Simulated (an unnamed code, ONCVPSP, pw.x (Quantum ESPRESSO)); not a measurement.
# From atom to crystal: ONCV potential for gold (Au)

| Quantity | Value |
| --- | --- |
| Element | gold (Au) |
| Generator | ONCVPSP 4.0.1 |
| Type | optimised norm-conserving Vanderbilt (ONCV) |
| Functional | LDA (Perdew-Wang 92) |
| Relativity | scalar-relativistic |
| Frozen core | [Kr] 4d10 4f14 |
| Valence charge | 19 |
| Reference configuration | 5s2 5p6 5d10 6s1 |
| Partial waves | 5s+6s: rc 1.80 bohr, ncon 4, nbas 8, qcut 5.1 1/bohr, 2 projectors; 5p: rc 1.40 bohr, ncon 4, nbas 8, qcut 7.6 1/bohr, 1 projector; 5d: rc 1.70 bohr, ncon 5, nbas 10, qcut 10.6 1/bohr, 2 projectors, debl 0.7 Ha |
| Local potential | polynomial inside 1.05 bohr (lpopt 5, dvloc0 0 Ha) |
| Core correction | Teter function, fcfact 4.25, rcfact 1.1 |

Atomic tests: cutoffs needed: 25 Ha and 63 Ha (the cutoffs (Ha) at which the residual kinetic energy of the hardest occupied pseudo-wave falls to 1 and 0.1 mHa per electron); ghost test: no bound ghost flagged; GHOST(+) flagged for s at 53.1 eV; largest excitation error: -846 meV (all-electron minus pseudo) for 5s1 5p6 5d10 6s1, out of 4 test configurations.

Crystal test: diamond Au in pw.x 7.5, no spin, 8³ k-points, Fermi–Dirac smearing 0.01 Ry, cutoffs 150/600 Ry. The reference is all-electron LAPW (unnamed code) with the same functional, mesh and smearing; V0 and B0 come from Birch–Murnaghan fits to the pressures at five volumes. Errors are pseudo minus all-electron; Δ is the rms difference of the E(V) curves that follow from these fits, minima aligned, over ±6 % about the mean V0. Mesh and smearing are coarse, so the numbers serve the comparison and aren't converged zero-temperature values; the lattice is a test structure that the element need not adopt.

```tsv
V (Å³/atom)	P all-electron (GPa)	P pseudo (GPa)
24.882	5.31	1.61
25.537	2.64	-0.77
26.192	0.38	-2.77
26.847	-1.53	-4.45
27.502	-3.14	-5.85
```

All-electron: a0 = 5.949 Å (V0 = 26.31 Å³/atom), B0 = 80.9 GPa.

Pseudopotential: mean pressure error (GPa): -3.18; a0 (Å): 5.872; a0 error (%): -1.28; B0 error (%): +10.7; Δ (meV/atom): 18.6. This is a poor potential for the solid.

Question: At the middle volume, how do free energy and pressure move when the wave cutoff is lowered (ecutrho kept at four times it)?

Answer:

| cutoff (Ry) | shift of F (meV/atom) | shift of P (GPa) |
| --- | --- | --- |
| 68 | +60.8 | -0.53 |
| 90 | +16.8 | -0.29 |
| 120 | +7.9 | -0.17 |

The run at the middle volume (29 k-points, 9 iterations) took about 2.1 min on one core of a shared host (Intel(R) Xeon(R) 6975P-C, 192 threads, 1512 GiB, load 89).
